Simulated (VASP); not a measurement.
# SrO in VASP: work function with r2SCAN

Aim: the work function of SrO with r2SCAN.

Program: VASP 6.6.1. These are calculated values, not measurements. Logs are shortened: lines on timing, memory, paths and dates and some standing lists are left out, and cuts for length are marked.

### Step 1. Starting point

The cell holds a slab with vacuum, 8 atoms: a = 3.654 Å, b = 3.654 Å, c = 21.752 Å, α = 90.00°, β = 90.00°, γ = 90.00°.

The cell was built by a generator and needn't be a form met in nature.

### Step 2. Work function, r2SCAN

The input, INCAR:

```
  PREC = Accurate
  ENCUT = 520
  EDIFF = 1E-6
  ISMEAR = 0
  SIGMA = 0.03
  LREAL = False
  LASPH = True
  NELM = 100
  ALGO = Normal
  ISIF = 2
  LWAVE = False
  LCHARG = True
  LDIPOL = True
  IDIPOL = 3
  DIPOL = 0.5 0.5 0.500
  METAGGA = R2SCAN
  LMIXTAU = True
  LVHAR = True
  LVACPOTAV = True
  KPAR = 2
```

The input, KPOINTS:

```
Automatic mesh
0
Gamma
  7 7 1
```

The input, POSCAR:

```
SrO                                     
1.0
    3.6543561400      0.0000000000      0.0000000000
    0.0000000000      3.6543561400      0.0000000000
    0.0000000000      0.0000000000     21.7520600000
  Sr              O             
     4     4
Direct
     0.0000000000000000    0.0000000000000000    0.3229991120216639
     0.5000000000000000    0.5000000000000000    0.4405660178091916
     0.0000000000000000    0.0000000000000000    0.5594339821908086
     0.5000000000000000    0.5000000000000000    0.6770008879783360
     0.5000000000000000    0.5000000000000000    0.3259535867390934
     1.0000000000000000    0.0000000000000000    0.4389259368206796
     0.5000000000000000    0.5000000000000000    0.5610740631793204
     0.0000000000000000    0.0000000000000000    0.6740464132609066
```

Potentials or basis: VASP PAW PBE potentials, release 64 (Sr_sv, O).

Run with:

```bash
> cat potpaw_PBE.64/Sr_sv/POTCAR potpaw_PBE.64/O/POTCAR > POTCAR
> mpirun -np 2 vasp_std > vasp.out
```

OUTCAR:

```text
PREC = Accurate
   ENCUT = 520
   EDIFF = 1E-6
   ISMEAR = 0
   LREAL = False
   LASPH = True
   NELM = 100
   ISIF = 2
   METAGGA = R2SCAN

 ion  position               nearest neighbor table
   1  0.000  0.000  0.323-   6 2.52   5 2.58   5 2.58   5 2.58   5 2.58   2 3.64   2 3.64   2 3.64
                             2 3.64
   2  0.500  0.500  0.441-   5 2.49   6 2.58   6 2.58   6 2.58   6 2.58   7 2.62   1 3.64   1 3.64
                             1 3.64   1 3.64   3 3.66   3 3.66   3 3.66   3 3.66
   3  0.000  0.000  0.559-   8 2.49   7 2.58   7 2.58   7 2.58   7 2.58   6 2.62   4 3.64   4 3.64
                             4 3.64   4 3.64   2 3.66   2 3.66   2 3.66   2 3.66
   4  0.500  0.500  0.677-   7 2.52   8 2.58   8 2.58   8 2.58   8 2.58   3 3.64   3 3.64   3 3.64
                             3 3.64
   5  0.500  0.500  0.326-   2 2.49   1 2.58   1 2.58   1 2.58   1 2.58
   6  0.000  0.000  0.439-   1 2.52   2 2.58   2 2.58   2 2.58   2 2.58   3 2.62
   7  0.500  0.500  0.561-   4 2.52   3 2.58   3 2.58   3 2.58   3 2.58   2 2.62
   8  0.000  0.000  0.674-   3 2.49   4 2.58   4 2.58   4 2.58   4 2.58

  LATTYP: Found a simple tetragonal cell.
 ALAT       =     3.6543561400
 C/A-ratio  =     5.9523645662

  Lattice vectors:

 A1 = (   3.6543561400,   0.0000000000,   0.0000000000)
 A2 = (   0.0000000000,   3.6543561400,   0.0000000000)
 A3 = (   0.0000000000,   0.0000000000,  21.7520600000)

Analysis of symmetry for initial positions (statically):
=====================================================================
 Subroutine PRICEL returns:
 Original cell was already a primitive cell.

 Routine SETGRP: Setting up the symmetry group for a
 simple tetragonal supercell.

 Subroutine GETGRP returns: Found 16 space group operations
 (whereof  8 operations were pure point group operations)
 out of a pool of 16 trial point group operations.

The static configuration has the point symmetry C_4v.
 The point group associated with its full space group is D_4h.

Analysis of symmetry for dynamics (positions and initial velocities):
=====================================================================
 Subroutine PRICEL returns:
 Original cell was already a primitive cell.

 Routine SETGRP: Setting up the symmetry group for a
 simple tetragonal supercell.

 Subroutine GETGRP returns: Found 16 space group operations
 (whereof  8 operations were pure point group operations)
 out of a pool of 16 trial point group operations.

The dynamic configuration has the point symmetry C_4v.
 The point group associated with its full space group is D_4h.

 Subroutine INISYM returns: Found 16 space group operations
 (whereof  8 operations are pure point group operations),
 and found     1 'primitive' translations

[... 107 lines left out ...]
   EFERMI_NEDOS =   21; number of points for ismear=-14 and -15
   IALGO  =     38    algorithm
   IMIX   =      4    mixing-type and parameters
     AMIX     =   0.40;   BMIX     =  1.00
     AMIX_MAG =   1.60;   BMIX_MAG =  1.00
  volume/ion in A,a.u.               =      36.31       245.04
  Fermi-wavevector in a.u.,A,eV,Ry     =   0.988767  1.868499 13.301883  0.977661
  Thomas-Fermi vector in A             =   2.120318
   LORBIT       =      0    0 simple, 1 ext, 2 COOP (PROOUT), +10 PAW based schemes
   METAGGA = R2SCAN    functional components
   LHFCALC =     F    Hartree Fock is set to
   AEXX    =    0.0000 exact exchange contribution
   IVDW    =     0    specifies the selected vdW correction
   LEPSILON=     F    determine dielectric tensor
   LRPA    =     F    only Hartree local field effects (RPA)
 non-spin polarized calculation
 Gauss-broadening in eV      SIGMA  =   0.03
  energy-cutoff  :      520.00
  volume of cell :      290.48
 maximum number of plane-waves:      7868
 NGX is ok and might be reduce to    28
   NGX = 13   NGY = 13   NGZ = 81

 dipolmoment           0.000000      0.000000     -0.000000 electrons x Angstroem

 number of electron      64.0000010 magnetization

 dipolmoment           0.000000      0.000000      0.000000 electrons x Angstroem

 Free energy of the ion-electron system (eV)
  ---------------------------------------------------
  ext. energy  EPLUGINS =         0.00000000
  ---------------------------------------------------
  free energy    TOTEN  =      -107.19304992 eV

  energy without entropy =     -107.19304992  energy(sigma->0) =     -107.19304992

 E-fermi :  -1.0537     XC(G=0):  -5.5129

 val. band max:       -1.2531152584   @ k =   0.0000   0.0000   0.0000
 cond. band min:       1.6119915503   @ k =   0.0000   0.0000   0.0000
 fundamental gap:      2.8651068087
 Fermi energy:        -1.0536730605

 k-point     1 :       0.0000    0.0000    0.0000
  band No.  band energies     occupation
      1     -35.2859      2.00000
      2     -35.2852      2.00000
      3     -34.8360      2.00000
      4     -34.7531      2.00000
      5     -18.0537      2.00000
      6     -17.9190      2.00000
[... 399 lines left out ...]
     37       5.0659      0.00000
     38       5.3961      0.00000

------------------------ aborting loop because EDIFF is reached ----------------------------------------

  FORCE on cell =-STRESS in cart. coord.  units (eV):
  Direction    XX          YY          ZZ          XY          YZ          ZX
  --------------------------------------------------------------------------------------
  -------------------------------------------------------------------------------------
  Total       -2.7207953     -2.7207953     -0.1039532      0.0000000      0.0000000     -0.0000000
  in kB      -15.0066693    -15.0066693     -0.5733583      0.0000000      0.0000000     -0.0000000
  external PRESSURE =     -10.1955656 kB  Pullay stress =       0.0000000 kB

 VOLUME and BASIS-vectors are now :
 -----------------------------------------------------------------------------
  energy-cutoff  :      520.00
  volume of cell :      290.48
      direct lattice vectors                 reciprocal lattice vectors
     3.654356140  0.000000000  0.000000000     0.273646016  0.000000000  0.000000000
     0.000000000  3.654356140  0.000000000     0.000000000  0.273646016  0.000000000
     0.000000000  0.000000000 21.752060000     0.000000000  0.000000000  0.045972657

 POSITION                                       TOTAL-FORCE (eV/Angst)
 -----------------------------------------------------------------------------------
      0.00000      0.00000      7.02590         0.000000      0.000000      0.004497
      1.82718      1.82718      9.58322        -0.000000      0.000000      0.007453
      0.00000      0.00000     12.16884         0.000000      0.000000     -0.007453
      1.82718      1.82718     14.72616         0.000000     -0.000000     -0.004497
      1.82718      1.82718      7.09016        -0.000000     -0.000000     -0.006427
      0.00000      0.00000      9.54754         0.000000      0.000000     -0.001274
      1.82718      1.82718     12.20452         0.000000      0.000000      0.001274
      0.00000      0.00000     14.66190         0.000000      0.000000      0.006427
 -----------------------------------------------------------------------------------
    total drift:                               -0.000000      0.000000      0.000000

  FREE ENERGIE OF THE ION-ELECTRON SYSTEM (eV)
  ---------------------------------------------------
  free  energy   TOTEN  =      -107.1930499194 eV

  energy  without entropy=     -107.1930499194  energy(sigma->0) =     -107.19304992

 vacuum level on the upper side and lower side of the slab         2.441         2.441
```

stdout:

```text
POSCAR found type information on POSCAR SrO
 POSCAR found :  2 types and       8 ions
 scaLAPACK will be used
 -----------------------------------------------------------------------------
|                                                                             |
[... 23 lines left out ...]
|     field-free region was found. Please increase the size of  your cell     |
|     in the dimension of the dipole correction to obtain accurate            |
|     workfunction values.                                                    |
|                                                                             |
 -----------------------------------------------------------------------------
```

Run time: 9.2 min. Hardware: 2 MPI ranks of AMD EPYC 9R45 (Zen 5), shared host; peak memory 0.43 GiB.

What came out:

```yaml
Free_energy: -107.1930 eV
Largest_force: 0.007 eV/Å
Band_gap_on_the_k_mesh: 2.87 eV, direct
Ionisation_potential_of_the_upper_face: 3.69 eV
```

Forces in eV/Å, atoms in the order of the input:
```
Sr   0.000  0.000  0.004
Sr   0.000  0.000  0.007
Sr   0.000  0.000 -0.007
Sr   0.000  0.000 -0.004
O    0.000  0.000 -0.006
O    0.000  0.000 -0.001
O    0.000  0.000  0.001
O    0.000  0.000  0.006
```

Caveat: the PAW data sets were made with another functional, which shifts forces and pressure a little. r2SCAN opens gaps a little over a GGA but as a rule still falls short of measured ones.
